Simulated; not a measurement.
Input

```yaml
crystal:
  lattice:
    - [2.4350997934, 0.0, 0.0]
    - [-1.2175498967, 2.1088582819, 0.0]
    - [0.0, 0.0, 8.0099308586]
  atoms:
    - { symbol: Fe, position: [0.0, 1.0, 1.0], spin: 0.796 }
    - { symbol: Fe, position: [0.0, 1.0, 0.5], spin: 0.796 }
    - { symbol: Fe, position: [0.3333333333, 0.6666666667, 0.25], spin: -1.435 }
    - { symbol: Fe, position: [0.6666666667, 0.3333333333, 0.75], spin: -1.435 }
hamiltonian:
  xc: revpbe
  pseudopotentials:
    kind: paw
    paw:
      Fe: "pseudopotentials/Fe.paw"
basis:
  ecutwfc: 420
  fft_grid_basis: typed
kpoints:
  mp_grid: { grid: [16, 16, 5], shift: [0, 0, 0] }
magnetization:
  spin_polarized: true
scf:
  occupations: { method: fermi_dirac, width: 0.05 }
  lower_state_search: "off"
output:
  stress: true
```

and its output:

```
Engine: dft, x86_64-unknown-linux-gnu
Pseudopotentials: kind: paw
Pseudopotential: Fe, paw, valence charge 16, recommended cutoff 420 eV (normal) 
Functional definition: revPBE
  parameter kappa = 1.245
  parameter beta = 0.06672455060314922
  exchange = pbe_x(kappa = kappa, mu = beta*pi^2/3)
  correlation = pbe_c(beta = beta)
Crystal: 4 atoms, lattice volume = 41.133 Å³
Basis set: ecut = 420 eV, 777 PW (Γ)
Bands: 42, of which v1, the nominal top of the filled ones, is band 32 counted from 1 (31 counted from 0)
Symmetry: 24 space group operations
Space group: P63/mmc (ITA 194), of the structure as read, at distance tolerance 3.5e-5 Å
Magnetic group: BNS 194.263 (UNI 1493), of the structure as read, at distance tolerance 3.5e-5 Å
k-points: 90 of 1280
Non-local potential: Fe, projectors of the file, l = 0: 3, l = 1: 2, l = 2: 3, l = 3: 1
PAW form: soft (Blöchl's): semilocal exchange-correlation on the pseudo side does not see the compensation charge
PAW frozen core: Fe, regenerated for the run's functional, and the local potential with it (the file was generated under x = pbe(κ = 0.804, μ = 0.2195149727645171), c = pbe(β = 0.06672455060314922))
PAW one-centre angular grid: Fe, 590 points (default); XC on 64 Gauss nodes
Initial density: superposition of atomic densities (chi_scale 0.1, normalization cell)
Starting moments: Σ|m| = 4.462 μB on 4 of 4 sites
Initial wavefunctions: pseudopotential atomic-orbital guess
Functional: x = revpbe(κ = 1.245, μ = 0.2195149727645171), c = pbe(β = 0.06672455060314922)
SCF iter   1: F=—  HF=-17935.613140 eV  |F-HF|=—  |Δ(HF+E_count)|=         —  Δρ=6.67e-2 (↑5.83e-2 ↓6.67e-2)  dr2=3.44e0  dr2_m=1.95e-1  M=-1.009 μB ∫|m|=3.509 μB  β_m=0.30  ethr=3.10e-3  ⟨swp⟩=5.1  Hψ=24012  notcnv=0  defer=7
SCF iter   2: F=—  HF=-17935.044468 eV  |F-HF|=—  |Δ(HF+E_count)|=   5.69e-1  Δρ=2.89e-2 (↑2.89e-2 ↓2.70e-2)  dr2=6.59e-1  dr2_m=7.33e-2  M=-1.013 μB ∫|m|=3.566 μB  β_m=0.30  ethr=3.10e-3  ⟨swp⟩=2.8  Hψ=12458  notcnv=0  defer=187
SCF iter   3: F=—  HF=-17935.268157 eV  |F-HF|=—  |Δ(HF+E_count)|=   2.24e-1  Δρ=8.38e-2 (↑7.00e-2 ↓8.38e-2)  dr2=1.19e1  dr2_m=4.13e-2  M=-1.246 μB ∫|m|=3.603 μB  β_m=0.30  ethr=1.03e-3  ⟨swp⟩=2.7  Hψ=11876  notcnv=0  defer=187
SCF iter   4: F=—  HF=-17934.879215 eV  |F-HF|=—  |Δ(HF+E_count)|=   3.89e-1  Δρ=1.11e-2 (↑1.11e-2 ↓7.33e-3)  dr2=4.26e-2  dr2_m=2.10e-2  M=-1.069 μB ∫|m|=3.564 μB  β_m=0.30  ethr=1.03e-3  ⟨swp⟩=2.2  Hψ=10312  notcnv=0  defer=191
SCF iter   5: F=—  HF=-17934.848253 eV  |F-HF|=—  |Δ(HF+E_count)|=   3.10e-2  Δρ=7.18e-3 (↑7.18e-3 ↓5.53e-3)  dr2=6.11e-3  dr2_m=1.35e-2  M=-1.073 μB ∫|m|=3.549 μB  β_m=0.30  ethr=6.66e-5  ⟨swp⟩=3.9  Hψ=15412  notcnv=0  defer=191
SCF iter   6: F=—  HF=-17934.859807 eV  |F-HF|=—  |Δ(HF+E_count)|=   1.16e-2  Δρ=5.13e-3 (↑5.13e-3 ↓5.02e-3)  dr2=1.96e-3  dr2_m=8.90e-3  M=-1.085 μB ∫|m|=3.538 μB  β_m=0.30  ethr=9.54e-6  ⟨swp⟩=2.5  Hψ=9576  notcnv=0  defer=191
SCF iter   7: F=—  HF=-17934.866498 eV  |F-HF|=—  |Δ(HF+E_count)|=   6.69e-3  Δρ=4.14e-3 (↑4.08e-3 ↓4.14e-3)  dr2=5.91e-4  dr2_m=6.15e-3  M=-1.095 μB ∫|m|=3.527 μB  β_m=0.30  ethr=3.06e-6  ⟨swp⟩=2.3  Hψ=11843  notcnv=0  defer=191
SCF iter   8: F=—  HF=-17934.869694 eV  |F-HF|=—  |Δ(HF+E_count)|=   3.20e-3  Δρ=3.51e-3 (↑3.41e-3 ↓3.51e-3)  dr2=1.06e-4  dr2_m=4.48e-3  M=-1.106 μB ∫|m|=3.516 μB  β_m=0.30  ethr=9.24e-7  ⟨swp⟩=2.4  Hψ=11696  notcnv=0  defer=191
Mixer restart at iter 8: flushing history
spin-set hold released at iteration 8 (site moments contracting): the magnetisation degrees of freedom join the quasi-Newton model from the next iteration; the mixer history was flushed
SCF iter   9: F=—  HF=-17934.871502 eV  |F-HF|=—  |Δ(HF+E_count)|=   1.81e-3  Δρ=3.01e-3 (↑2.99e-3 ↓3.01e-3)  dr2=3.57e-5  dr2_m=3.38e-3  M=-1.117 μB ∫|m|=3.506 μB  β_m=0.45  ethr=1.65e-7  ⟨swp⟩=2.4  Hψ=12785  notcnv=0  defer=191
SCF iter  10: F=—  HF=-17934.875016 eV  |F-HF|=—  |Δ(HF+E_count)|=   3.51e-3  Δρ=3.16e-3 (↑1.47e-3 ↓3.16e-3)  dr2=3.92e-3  dr2_m=1.54e-3  M=-1.174 μB ∫|m|=3.466 μB  β_m=0.82  ethr=5.58e-8  ⟨swp⟩=2.9  Hψ=15574  notcnv=0  defer=191
SCF iter  11: F=—  HF=-17934.894859 eV  |F-HF|=—  |Δ(HF+E_count)|=   1.98e-2  Δρ=1.81e-2 (↑1.81e-2 ↓1.65e-2)  dr2=6.02e-1  dr2_m=6.89e-4  M=-1.154 μB ∫|m|=3.424 μB  β_m=0.16  ethr=5.58e-8  ⟨swp⟩=3.4  Hψ=19091  notcnv=0  defer=191  recentre
SCF iter  12: F=—  HF=-17934.875647 eV  |F-HF|=—  |Δ(HF+E_count)|=   1.92e-2  Δρ=1.92e-3 (↑1.60e-3 ↓1.92e-3)  dr2=5.48e-4  dr2_m=1.06e-3  M=-1.219 μB ∫|m|=3.433 μB  β_m=0.08  ethr=5.58e-8  ⟨swp⟩=3.1  Hψ=18341  notcnv=0  defer=188
SCF iter  13: F=—  HF=-17934.876173 eV  |F-HF|=—  |Δ(HF+E_count)|=   5.27e-4  Δρ=1.41e-3 (↑1.41e-3 ↓1.28e-3)  dr2=9.65e-6  dr2_m=6.76e-4  M=-1.267 μB ∫|m|=3.398 μB  β_m=0.42  ethr=5.58e-8  ⟨swp⟩=2.2  Hψ=14291  notcnv=0  defer=182
SCF iter  14: F=—  HF=-17934.876704 eV  |F-HF|=—  |Δ(HF+E_count)|=   5.31e-4  Δρ=1.08e-3 (↑1.08e-3 ↓7.54e-4)  dr2=1.15e-4  dr2_m=2.94e-4  M=-1.392 μB ∫|m|=3.304 μB  β_m=0.71  ethr=1.51e-8  ⟨swp⟩=3.0  Hψ=16463  notcnv=0  defer=182
SCF iter  15: F=—  HF=-17934.877151 eV  |F-HF|=—  |Δ(HF+E_count)|=   4.47e-4  Δρ=7.08e-4 (↑7.08e-4 ↓6.21e-4)  dr2=5.61e-5  dr2_m=1.44e-4  M=-1.420 μB ∫|m|=3.256 μB  β_m=0.85  ethr=1.51e-8  ⟨swp⟩=2.9  Hψ=15293  notcnv=0  defer=182
SCF iter  16: F=—  HF=-17934.877281 eV  |F-HF|=—  |Δ(HF+E_count)|=   1.29e-4  Δρ=7.04e-4 (↑7.04e-4 ↓3.90e-4)  dr2=1.28e-4  dr2_m=9.76e-5  M=-1.449 μB ∫|m|=3.202 μB  β_m=0.93  ethr=1.51e-8  ⟨swp⟩=2.8  Hψ=14861  notcnv=0  defer=182
SCF iter  17: F=—  HF=-17934.877408 eV  |F-HF|=—  |Δ(HF+E_count)|=   1.27e-4  Δρ=5.34e-4 (↑5.34e-4 ↓4.21e-4)  dr2=9.87e-5  dr2_m=2.99e-5  M=-1.459 μB ∫|m|=3.142 μB  β_m=0.76  ethr=1.51e-8  ⟨swp⟩=2.8  Hψ=14855  notcnv=0  defer=182
SCF iter  18: F=—  HF=-17934.877391 eV  |F-HF|=—  |Δ(HF+E_count)|=   1.61e-5  Δρ=2.25e-4 (↑1.25e-4 ↓2.25e-4)  dr2=1.20e-5  dr2_m=7.87e-6  M=-1.450 μB ∫|m|=3.115 μB  β_m=0.83  ethr=1.51e-8  ⟨swp⟩=2.3  Hψ=14016  notcnv=0  defer=179
SCF iter  19: F=—  HF=-17934.877398 eV  |F-HF|=—  |Δ(HF+E_count)|=   6.77e-6  Δρ=2.01e-4 (↑2.01e-4 ↓1.25e-4)  dr2=4.31e-5  dr2_m=9.27e-7  M=-1.449 μB ∫|m|=3.103 μB  β_m=0.78  ethr=1.51e-8  ⟨swp⟩=2.0  Hψ=11587  notcnv=0  defer=179
SCF iter  20: F=—  HF=-17934.877399 eV  |F-HF|=—  |Δ(HF+E_count)|=   8.73e-7  Δρ=1.17e-4 (↑1.17e-4 ↓1.17e-4)  dr2=2.12e-5  dr2_m=1.23e-7  M=-1.450 μB ∫|m|=3.098 μB  β_m=0.56  ethr=1.51e-8  ⟨swp⟩=1.6  Hψ=8780  notcnv=0  defer=179
SCF iter  21: F=—  HF=-17934.877398 eV  |F-HF|=—  |Δ(HF+E_count)|=   1.04e-6  Δρ=5.83e-5 (↑5.83e-5 ↓5.61e-5)  dr2=3.75e-6  dr2_m=6.02e-8  M=-1.451 μB ∫|m|=3.096 μB  β_m=0.76  ethr=1.51e-8  ⟨swp⟩=1.0  Hψ=7383  notcnv=0  defer=179
SCF iter  22: F=—  HF=-17934.877398 eV  |F-HF|=—  |Δ(HF+E_count)|=   1.90e-7  Δρ=5.86e-5 (↑4.35e-5 ↓5.86e-5)  dr2=5.63e-6  dr2_m=4.45e-8  M=-1.451 μB ∫|m|=3.095 μB  β_m=0.59  ethr=5.86e-9  ⟨swp⟩=2.0  Hψ=9749  notcnv=0  defer=179
SCF iter  23: F=—  HF=-17934.877398 eV  |F-HF|=—  |Δ(HF+E_count)|=   1.36e-7  Δρ=1.48e-5 (↑9.45e-6 ↓1.48e-5)  dr2=2.92e-7  dr2_m=6.89e-9  M=-1.451 μB ∫|m|=3.094 μB  β_m=0.79  ethr=5.86e-9  ⟨swp⟩=1.0  Hψ=7381  notcnv=0  defer=179
SCF iter  24: F=-17934.877398 eV  HF=-17934.877398 eV  |F-HF|=3.15e-9  |Δ(HF+E_count)|=   1.65e-8  Δρ=2.07e-6 (↑9.96e-7 ↓2.07e-6)  dr2=3.99e-9  dr2_m=5.08e-10  M=-1.452 μB ∫|m|=3.093 μB  ethr=1.56e-10  ⟨swp⟩=2.8  Hψ=23337  notcnv=0
SCF 1 converged in 24 iterations: F = -17934.877398 eV  dr2 = 3.99e-9
SCF converged after 24 iterations
Magnetization: -1.4518 μB (31.2741 up, 32.7259 down)
Absolute magnetization: 3.0928 μB (∫|ρ↑−ρ↓|, with the PAW one-centre terms)
Spin contamination: 0.5080 ħ² per cell (⟨S²⟩ above its minimum at these occupations)
Per-site moments (μB) at R_I (Å): [(0.3818986012072192, 1.0044786647930664), (0.381898601207219, 1.0044786647930664), (-1.1179383349427483, 1.0044786647930664), (-1.1179383349427483, 1.0044786647930664)]
Free energy (F): -17934.877398 eV
Harris-Foulkes:  -17934.877398 eV  (|F-HF|=3.15e-9)
Internal energy: -17934.832937 eV  (E = F + TS)
E sigma→0 (E₀):  -17934.855168 eV
Entropy (-TS):   -0.044460 eV (-11.115 meV/atom)
Fermi energy:    21.008956 eV
--- Per-component energies (eV) ---
  E_band       = -713.816414
  E_kinetic    = 1418.353016
  E_local      = -7744.922251  (includes V_loc(G=0)·N_el)
  E_nonlocal   = 853.412358
  E_hartree    = 3277.210962
  E_xc         = -477.782883
  E_vxc        = -615.188841  (∫ρ·V_xc dr)
  E_paw        = -5468.939959  (= ΣΔE_a)
  E_vpaw       = -1179.896425  (= ΣTr[D̂ρ^β])
  E_aug_tail   = 0.003409  (compensation charges beyond the density's cutoff)
  E_ewald      = -9792.030324
  E_core_change = -0.137264  (= ΣΔE_core)
  E_smearing   = -0.044460  (= −TS)
  E_closure    = 0.000000  (closes the sum)
  Σ components = -17934.877398   (vs F -17934.877398, Δ=0.00e0)
--- Stress (GPa, compression-positive) ---
        9.015555       0.000000       0.000000
        0.000000       9.015555       0.000000
        0.000000       0.000000       4.833687
  P = ⅓ Tr σ = 7.6216 GPa (76.216 kbar)
```

Time and hardware: the revPBE equation of state behind this (4 atoms in its input) needed 7.5 s of wall time on 2 threads (processor not recorded). The program was a development build.
